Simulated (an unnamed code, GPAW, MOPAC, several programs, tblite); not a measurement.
# What cheap methods get right for Te2W (a single layer)

Aim: run Te2W as a single layer in vacuum through methods of unlike cost and see what each gets.

Program: MOPAC, tblite, GPAW, the unnamed code (versions at each run). Level of theory: no spin polarisation, static lattice; gaps from single points on the cell relaxed beforehand with r²SCAN. These are calculated values, not measurements.

## (1) The starting structure

It takes space group P-6m2 (No. 187, hexagonal). The conventional cell has a = 3.560 Å, b = 3.560 Å, c = 31.699 Å, α = 90.00°, β = 90.00°, γ = 120.00°. Around W (site symmetry -6m2) lie 6 Te at 2.73 Å. Te (site symmetry 3m) is surrounded by 3 W at 2.73 Å.

Structure file:

```cif
data_structure
_symmetry_space_group_name_H-M 'P-6m2'
_symmetry_Int_Tables_number 187
_cell_length_a 3.5604
_cell_length_b 3.5604
_cell_length_c 31.6987
_cell_angle_alpha 90.000
_cell_angle_beta 90.000
_cell_angle_gamma 120.000
_cell_volume 347.99
loop_
_atom_site_label
_atom_site_type_symbol
_atom_site_symmetry_multiplicity
_atom_site_Wyckoff_symbol
_atom_site_fract_x
_atom_site_fract_y
_atom_site_fract_z
_atom_site_occupancy
W1 W 1 c 0.33333 0.66667 0.00000 1
Te1 Te 2 i 0.66667 0.33333 0.05655 1
```

The cell holds a single layer (2H monolayer) with vacuum along c; the form is built, and need not be the compound's stable one.

**Question.** The methods are PM6, PM7, GFN1-xTB (tblite), GFN2-xTB (tblite), PBE/single-zeta, coarse PBE, GLLB-SC, PBE, r2SCAN. What gap does r2SCAN give on this cell, and which other methods (full PBE left aside) come nearest to r2SCAN and farthest in gap?

```
                                      quantity                                                     value
                                        r2SCAN                                               gap 1.11 eV
gap: nearest and farthest of the other methods  PBE/single-zeta (+0.01 eV), GFN2-xTB (tblite) (-0.48 eV)
```

In words: Among the 5 methods compared for the gap (full PBE left aside), PBE/single-zeta is nearest to r2SCAN and GFN2-xTB (tblite) farthest. A minimal basis or a coarse cutoff and mesh shifts results by its own error, so closeness to r2SCAN can be chance. Cluster runs see only the k-points that fold onto the zone centre, so their gaps can miss the band edges. GLLB-SC is compared with its derivative discontinuity added. PM7, PM6 ended in an unphysical state and are left out of the comparison. CPU times on this cell: r2SCAN (50 s). r2SCAN is a yardstick, not the truth: it usually gives gaps below the measured ones. Spin-orbit coupling is left out throughout.

Hardware for the timed runs behind this: 1 to 2 threads of Arm Neoverse V2. The hosts were shared, and the unnamed code was a development build.
